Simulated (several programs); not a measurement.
What each method gives for CdF2 (1T monolayer)

A free-standing 1T monolayer of CdF2, relaxed with r2SCAN in the unnamed code, was computed with several methods. The sheet's in-plane cell has a = 3.504 Å, b = 3.504 Å (γ = 120.0°), and its outermost atoms lie 1.96 Å apart along the normal. Cd has 6 F at 2.25 Å; F has 3 Cd at 2.25 Å. No spin polarisation. The prototype was imposed, so other structures may be more stable.

```
CELL_PARAMETERS angstrom
3.50420 0.00000 0.00000
-1.75210 3.03472 0.00000
0.00000 0.00000 28.25484
ATOMIC_POSITIONS crystal
Cd 0.00000 0.00000 0.31853
F 0.33333 0.66667 0.35316
F 0.66667 0.33333 0.28389
```
The sheet repeats along a and b alone.

Gaps and times are for a single point on this cell. Times are rough, from shared hosts (AMD EPYC 7R13 Processor; Arm Neoverse V1; NVIDIA H100 80GB HBM3). PM6 (MOPAC), PM7 (MOPAC), GFN1-xTB (tblite), GFN2-xTB (tblite) treat a cluster of cells at its zone centre, which samples few k points: where these miss a band edge, the gap comes out too large for that reason alone. Gaps from k meshes are read at a limited set of points (mesh, symmetry points, PBE's band edges), so each method's own least gap may be somewhat smaller. xTB and the PM methods were fitted mostly to molecules, and can miss a solid's gap by electronvolts. Minimal bases can be far off for gaps. Times of the plane-wave ladder aren't listed, since it ran on unlike processors and cards. GLLB-SC's gap includes the derivative discontinuity. d marks a direct gap, i an indirect one (no mark: not told apart), a dash a value that wasn't computed or didn't pass its checks.

```csv
method,kind,gap (eV),atoms computed,processor time
PM6 (MOPAC),semi-empirical,4.27,cluster,–
PM7 (MOPAC),semi-empirical,10.06,cluster,–
GFN1-xTB (tblite),tight binding,1.96,cluster,–
GFN2-xTB (tblite),tight binding,5.06,cluster,–
light PBE (260 eV and a coarse mesh),light plane-wave,4.01 d,3,2.6 s
PBE/single zeta (GPAW),small basis,3.60 d,3,–
LDA,semilocal,3.74 d,3,–
PBE,semilocal,3.94 d,3,–
PBE+SOC,semilocal,3.89 d,3,–
HSE06,hybrid,6.00 d,3,–
r2SCAN,semilocal,4.64 d,3,–
HSE06+SOC,hybrid,5.95 d,3,–
Hartree-Fock,exact exchange,15.37 d,3,–
r2SCAN0,hybrid,7.25 d,3,–
PBE0,hybrid,6.76 d,3,–
GLLB-SC (GPAW),model potential,7.27,3,–
```

Against HSE06 (6.00 eV) and with closed or daggered gaps left aside, the nearest gap at the points sampled is that of HSE06+SOC (-0.05 eV) and the farthest that of Hartree-Fock (+9.37 eV). HSE06 is only a yardstick of convenience: for gaps this wide it usually falls short of measured ones, so a larger value can be the better one.

Only the rows marked +SOC include spin-orbit coupling.
